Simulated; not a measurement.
Is this Si7Ge structure a true minimum?

The structure comes from a proposed guess, relaxed at this level; another structure or a mixture of phases may lie lower.

The calculation used DFT PBE, scalar-relativistic, plane waves, PAW. Plane waves to 420 eV, a k mesh through Γ of 8×8×8 on the computed 8-atom cell and Gaussian smearing (0.02 eV); no spin polarisation.

The cell below (8 atoms, space group P-43m (No. 215)) is relaxed within its symmetry.

```
Si Ge
1.0
     5.50090    0.00000    0.00000
     0.00000    5.50090    0.00000
     0.00000    0.00000    5.50090
Si Ge
7 1
Direct
  0.00000 0.50000 0.50000
  0.74706 0.74706 0.25294
  0.50000 0.00000 0.50000
  0.50000 0.50000 0.00000
  0.74706 0.25294 0.74706
  0.25294 0.74706 0.74706
  0.25294 0.25294 0.25294
  0.00000 0.00000 0.00000
```

For the test it was strained at random (σ = 1.5 % a component), the atoms were moved at random (σ = 0.15 Å), and all was relaxed again on a coarse 4×4×4 mesh (in the run’s order of axes) with 0.10 eV smearing, with no symmetry imposed.

Question: What happens?

Answer: It returns, within 1 meV/atom of the unmoved cell on that mesh and with the same symmetry when read at 0.1 Å. So it is stable against the distortions that fit this cell and that this random move excites. Modes that don't fit the cell aren't tested.

Wall times with 8 atoms in the input, where recorded: PBE single point, 8.4 s; PBE cell relaxation (2 runs), 2.4 to 3 min each. They ran on one thread of Intel Xeon at 2.5 GHz (Skylake/Cascade Lake). Each time covers all that its run computed. The hosts were shared, so the times are rough. The program was a development build.
